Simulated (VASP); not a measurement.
A run of VASP 6.6.1 is set up as follows.

The input INCAR:

```
SYSTEM = Ti2C
PREC     = Accurate       ! precision mode
ENCUT    = 520            ! plane-wave cutoff, eV
EDIFF    = 1E-7           ! SCF threshold, eV
ISMEAR   = -1             ! smearing method
SIGMA    = 0.05           ! smearing width, eV
LREAL    = .False.        ! projectors in reciprocal space
LASPH    = .True.         ! aspherical terms in the spheres
NELM     = 100            ! most SCF steps
ALGO     = Normal         ! electronic algorithm
ISIF     = 2              ! what is computed and relaxed
LWAVE    = .False.        ! write WAVECAR
LCHARG   = .False.        ! write CHGCAR
GGA      = PE             ! functional
NBANDS   = 21             ! bands
```

Contents of KPOINTS:

```
regular mesh
0
Gamma
  10 10 6
  0 0 0
```

File POSCAR:

```
Ti2C
1.0
    3.0246500000      0.0000000000      0.0000000000
   -1.5123200000      2.6194200000      0.0000000000
    0.0000000000      0.0000000000      4.8383900000
Ti C
2 1
Direct
    0.3412920000      0.6847870000      0.7535070000
    0.6644570000      0.3146230000      0.2444170000
    0.0050570000     -0.0044700000     -0.0012330000
```

Potentials or basis: VASP PAW PBE potentials, release 64 (Ti_sv, C).

Launch:

```bash
$ cat potpaw_PBE.64/Ti_sv/POTCAR potpaw_PBE.64/C/POTCAR > POTCAR
$ mpirun -np 1 vasp_std > vasp.out
```

Problem. Estimate the pressure.

Solution. 4.9 GPa.

Problem. Estimate the band gap on the k mesh.

Solution. None (metal or under the smearing width).

Stress tensor (GPa, compression positive):
```
 4.85 -0.01 -1.12
-0.01  5.23  3.85
-1.12  3.85  4.62
```

Run time: the PBE single point behind this (3 atoms in its input) took 2.9 min on one MPI rank of Intel Xeon Platinum 8259CL (Skylake/Cascade Lake). The host was shared with other jobs, which can slow a run.
